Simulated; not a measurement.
Computed with an electronic-structure code, DFT PBE, scalar-relativistic, plane waves, PAW. Settings: cutoff 420 eV, Γ-centred meshes spaced at most about 0.3 Å⁻¹, and about 0.25 Å⁻¹ or finer for metals (2π included), Gaussian smearing. Cells run with spin keep no moment; the others have no spin polarisation.

These are static total energies at zero pressure.

Two relaxed structures of MgH₂Ir₂:

1.

```
Mg H Ir
1.0
     4.31248    0.00000    0.00000
    -2.15624    3.73472    0.00000
     0.00000    0.00000    3.44069
Mg H Ir
1 2 2
Direct
  0.00000 0.00000 0.00000
  0.33333 0.66667 0.23244
  0.66667 0.33333 0.76756
  0.66667 0.33333 0.27081
  0.33333 0.66667 0.72920
```

2.

```
Mg H Ir
1.0
     2.80163    0.00000    0.00000
    -1.40082    2.42629    0.00000
     0.00000    0.00000    8.03125
Mg H Ir
1 2 2
Direct
  0.00000 0.00000 0.50000
  0.33333 0.66667 0.00000
  0.66667 0.33333 0.00000
  0.00000 0.00000 0.81895
  0.00000 0.00000 0.18105
```

Task: Which would you expect to be lower, and how large is the difference?

Result: Cell 1 is lower, by 262 meV/atom. Cell 1 has space group P-3m1 (No. 164), 11.1 Å³/atom and no gap on its mesh; cell 2 has space group P6/mmm (No. 191), 10.9 Å³/atom and no gap. Counting H atoms around Ir and Mg (those within 1.25 times the shortest such distance or 1.15 times the sum of covalent radii; a plus sign parts nearer from farther groups; the shortest distance is added where it is long for a bond), cell 1 has Mg 6 from 2.6 Å, Ir 2 and cell 2 has Mg 12+12 from 4.3 Å, Ir 6. Even the lower one lies +0.34 eV/atom against the reference forms of the elements (uncorrected), so neither is stable at this level. Both come from invented guesses. The lowest form computed isn't among them: it has space group I4/mmm (No. 139), 12.3 Å³/atom and lies 247 meV/atom below the best shown.

These runs have no spin–orbit coupling, which can matter for Ir. With hydrogen, zero-point motion can shift such differences by 10 meV/atom or more. Cells relaxed within their symmetry can be saddle points. Some types were kept out of the candidates beforehand, so the set may lack a known form.
